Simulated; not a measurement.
**Rb2PdI2Cl4, single run**

Input:

```yaml
crystal:
  lattice:
    - [-4.129586, 4.129586, 4.430593]
    - [4.129586, -4.129586, 4.430593]
    - [4.129586, 4.129586, -4.430593]
  atoms:
    - { symbol: Cl, position: [0.2043, 0.2043, 0.4086] }
    - { symbol: Cl, position: [0.2043, 0.7957, 0.0] }
    - { symbol: Cl, position: [0.7957, 0.7957, 0.5914] }
    - { symbol: Cl, position: [0.7957, 0.2043, 0.0] }
    - { symbol: Rb, position: [0.25, 0.75, 0.5] }
    - { symbol: Rb, position: [0.75, 0.25, 0.5] }
    - { symbol: I, position: [0.3473, 0.3473, 0.0] }
    - { symbol: I, position: [0.6527, 0.6527, 0.0] }
    - { symbol: Pd, position: [0.0, 0.0, 0.0] }
  symmetry: { tolerance: 0.0003 }
kpoints:
  mp_grid: { grid: [3, 3, 3], shift: [0, 0, 0] }
magnetization:
  spin_polarized: false
scf:
  occupations: { method: fermi_dirac, width: 0.042 }
hamiltonian:
  pseudopotentials: { kind: paw }
  xc: pbe
  dispersion: d3bj
basis:
  ecutwfc: 420
  xc_grid: 3
output:
  forces: true
  stress: true
  eigenvalues: true
  write_density: true
  write_potential: true
  elf: true
  volumetric_format: npy
```

Run with:

```bash
dft run input.yaml --threads 1 --pin off --max-ram 2560MiB --backend cpu --events-out ev --progress --plain --runs-dir out
```

Origin of the cell: a known structure type with other elements, at an estimated volume, so it need not be a known compound.

Output (shortened):

```
Pseudopotentials: kind: paw
Pseudopotential: Cl, paw, valence charge 7, recommended cutoff 420 eV (normal), Cl.paw
Pseudopotential: Rb, paw, valence charge 9, recommended cutoff 420 eV (normal), Rb.paw
Pseudopotential: I, paw, valence charge 17, recommended cutoff 420 eV (normal), I.paw
Pseudopotential: Pd, paw, valence charge 18, recommended cutoff 420 eV (normal), Pd.paw
Functional definition: PBE
  exchange = pbe_x(kappa = kappa, mu = beta*pi^2/3)
  correlation = pbe_c(beta = beta)
Crystal: 9 atoms, lattice volume = 302.228 Å³
Basis set: ecut = 420 eV, 5875 PW (Γ), exchange–correlation on 150×150×150 points (27 copies of the dense FFT grid, shifted against one another)
Bands: 59, of which v1, the nominal top of the filled ones, is band 49 counted from 1 (48 counted from 0)
Symmetry: 16 space group operations
[… 10 lines left out …]
Initial density: superposition of atomic densities (neutral atoms: chi_scale 0, normalization atom), corrected by the library's trained network
Functional: x = pbe(κ = 0.804, μ = 0.219515), c = pbe(β = 0.066725)
SCF iter   1: F=—  HF=-32862.830182 eV  Δρ=1.41e-3  dr2=8.82e-3  defer=6
SCF iter   2: F=—  HF=-32862.831448 eV  Δρ=9.83e-4  dr2=3.25e-3  defer=16
SCF iter   3: F=—  HF=-32862.831126 eV  Δρ=4.45e-4  dr2=1.03e-3  defer=16
SCF iter   4: F=—  HF=-32862.831072 eV  Δρ=1.38e-4  dr2=8.37e-5  defer=16
SCF iter   5: F=—  HF=-32862.830968 eV  Δρ=5.32e-5  dr2=1.44e-5  defer=16
SCF iter   6: F=—  HF=-32862.830971 eV  Δρ=1.34e-5  dr2=1.20e-6  defer=16
SCF iter   7: F=—  HF=-32862.830971 eV  Δρ=4.32e-6  dr2=1.16e-7  defer=16
SCF iter   8: F=-32862.830971 eV  HF=-32862.830971 eV  Δρ=1.73e-6  dr2=1.16e-8
SCF 1 converged in 8 iterations: F = -32862.830971 eV  dr2 = 1.16e-8
SCF converged after 8 iterations
Free energy (F): -32862.830971 eV
Harris-Foulkes:  -32862.830971 eV  (|F-HF|=7.93e-10)
Internal energy: -32862.830971 eV  (E = F + TS)
E sigma→0 (E₀):  -32862.830971 eV
Entropy (-TS):   -0.000000 eV (-0.000 meV/atom)
Fermi energy:    4.219432 eV
--- Per-component energies (eV) ---
  E_band       = -1461.857774
  E_kinetic    = 1915.046714
  E_local      = -10830.092624  (includes V_loc(G=0)·N_el)
  E_nonlocal   = 494.254158
  E_hartree    = 4702.991006
  E_xc         = -1112.614568
  E_vxc        = -1227.947912  (∫ρ·V_xc dr)
  E_paw        = -21253.085245  (= ΣΔE_a)
  E_vpaw       = -1219.102914  (= ΣTr[D̂ρ^β])
  E_aug_tail   = 0.000540  (compensation charges beyond the density's cutoff)
  E_ewald      = -6777.249967
  E_disp       = -2.080986  (pairwise vdW)
  E_smearing   = -0.000000  (= −TS)
  Σ components = -32862.830971   (vs F -32862.830971, Δ=0.00e0)
--- Forces (eV/Å), atoms counted from 1 ---
  atom   1  Cl    -0.392754    -0.392754     0.000000
  atom   2  Cl     0.392754    -0.392754     0.000000
  atom   3  Cl     0.392754     0.392754    -0.000000
  atom   4  Cl    -0.392754     0.392754     0.000000
  atom   5  Rb    -0.000000     0.000000     0.000000
  atom   6  Rb     0.000000     0.000000     0.000000
  atom   7  I      0.000000     0.000000    -0.965700
  atom   8  I      0.000000    -0.000000     0.965700
  atom   9  Pd     0.000000     0.000000     0.000000
  max |Σ_I F_I| component: 4.44e-16 eV/Å
--- Stress (GPa, compression-positive) ---
       -2.511958       0.000000       0.000000
        0.000000      -2.511958      -0.000000
        0.000000       0.000000       0.526362
  P = ⅓ Tr σ = -1.4992 GPa (-14.992 kbar)
```

Caveats: no spin-orbit coupling, though heavy elements are present.

The run took 7 s on 1 thread of Intel(R) Xeon(R) Platinum 8488C (Sapphire Rapids), with other jobs on the host, peak memory 0.76 GiB, from the program's own first density.
